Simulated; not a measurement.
# Ti4P3 — 47Ti nuclear quadrupole resonance

Cell: a computed structure from the Materials Project (it need not be an observed phase) whose atoms were relaxed with PBE, the cell held.

Space group I-43d (No. 220); a = 7.4155 Å.

```
site  Wyckoff  site symmetry       x       y       z
  Ti      16c            .3.  0.9312  0.4312  0.0688
   P      12a           -4..  0.7500  0.1250  0.0000
```

One atom of each set is listed; the run and its k-mesh use a cell of 14 atoms with edges of 6.42, 6.42, 6.42 Å.

Method: Kohn–Sham DFT, r2SCAN, plane waves and PAW, scalar-relativistic, 500 eV cutoff, Γ-centred 6×6×6 k-points, Fermi–Dirac smearing 0.05 eV.

47Ti: I = 5/2, Q = 302.0 mb (year-2017 value). Static lattice, zero field.

(1) The simulated lines lie at 1.07, 2.13 MHz. What are |C_Q|, η and |V_zz| at Ti?

## Answers

(1) For I = 5/2 and η = 0 the lines are 3|C_Q|/20 and twice that; η pulls their ratio below 2. Here |C_Q| = 7.10 MHz, η = 0.00 and |V_zz| = 0.97 × 10²¹ V/m². The calculation gives V_zz positive; the lines don't show the sign. The site has 6 P at 2.45–2.69 Å; also 3 Ti at 2.87 Å.

An axis of threefold or higher order runs through Ti, so V_zz lies along it and η is zero.

With no gap above 0.1 eV, as in a metal, the gradients converge slowly in k; expect changes of a tenth or more on a denser mesh.

Time and hardware: the run behind this (14 atoms in its input) needed 72 s of wall time on one thread of Arm Neoverse V1. Launch command: `dft run input.yaml --threads 1 --pin off --max-ram 2560MiB --backend cpu --events-out ev --progress --plain --runs-dir out`. The host was shared, so the time is rough. The program was a development build.
